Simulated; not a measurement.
The calculation used DFT PBE, scalar-relativistic, plane waves, PAW. All cells share a 420 eV cutoff and Γ-centred k meshes spaced at most about 0.3 Å⁻¹ (about 0.25 or finer for metals, 2π included). No spin polarisation in the final relaxations.

These are static total energies at zero pressure. All come from trial cells, and lower structures may exist.

Problem. Order these relaxed structures of CsTaS2 by energy, lowest first, with the energy over the lowest of them.
A. Space group P-3m1 (No. 164), trigonal, a = 3.616 Å, c = 8.236 Å. Cs is surrounded by 6 S at 3.39 Å, 6 Cs at 3.62 Å and 2 Ta at 4.12 Å; Ta is surrounded by 6 S at 2.54 Å, 6 Ta at 3.62 Å and 2 Cs at 4.12 Å; around S lie 3 Ta at 2.54 Å and 3 Cs at 3.39 Å.
B. Space group P-6m2 (No. 187), hexagonal, a = 3.543 Å, c = 8.269 Å. Cs has 6 S at 3.33 Å and 6 Cs at 3.54 Å; around Ta lie 6 S at 2.54 Å; around S lie 3 Ta at 2.54 Å, 1 S at 3.01 Å and 3 Cs at 3.33 Å.
C. Space group P2_1/m (No. 11), monoclinic, a = 6.138 Å, b = 3.626 Å, c = 9.178 Å, β = 109.4°. Around Cs lie 3 S at 3.14–3.24 Å, 6 Cs at 3.63–3.81 Å, 2 S at 3.77 Å, 1 S at 4.04 Å and 3 Ta at 4.20–4.42 Å; Ta is surrounded by 6 S at 2.48–2.66 Å, 2 Ta at 3.01 Å, 2 Ta at 3.63 Å, 1 S at 3.85 Å, 2 Ta at 4.16 Å, 3 Cs at 4.20–4.42 Å and 4 S at 4.39–4.50 Å; S on its first site has 3 Ta at 2.48–2.54 Å, 1 Cs at 3.24 Å, 7 S at 3.52–3.68 Å and 2 Cs at 3.77 Å; S on its second site is surrounded by 3 Ta at 2.56–2.66 Å and 2 Cs at 3.14 Å.

Solution. B (0 meV/atom), C (32 meV/atom), A (129 meV/atom). Forms: B P-6m2; C P2_1/m; A P-3m1. Counting S atoms around Cs and Ta (those within 1.25 times the shortest such distance or 1.15 times the sum of covalent radii; a plus sign parts nearer from farther groups): B has Cs 6, Ta 6; C has Cs 3+2, Ta 6; A has Cs 6, Ta 6.

These runs have no spin–orbit coupling, which can matter for Ta. Cells relaxed within their symmetry can be saddle points. The P2_1/m cell of CsTaS2 came from shaking the P-3m1 one. Some types were kept out of the candidates beforehand, so the set may lack a known form.

Cost: 3 of the runs behind this (PBE cell relaxation; inputs of 4 to 8 atoms) needed 20 s to 2.6 min of wall time each, on one thread of Intel Xeon 6975P-C (Granite Rapids). Launch command: `dft run input.yaml --threads 1 --pin off --max-ram 2560MiB --backend cpu --events-out ev --progress --plain --runs-dir out`. The hosts were shared with other jobs. The program was a development build.
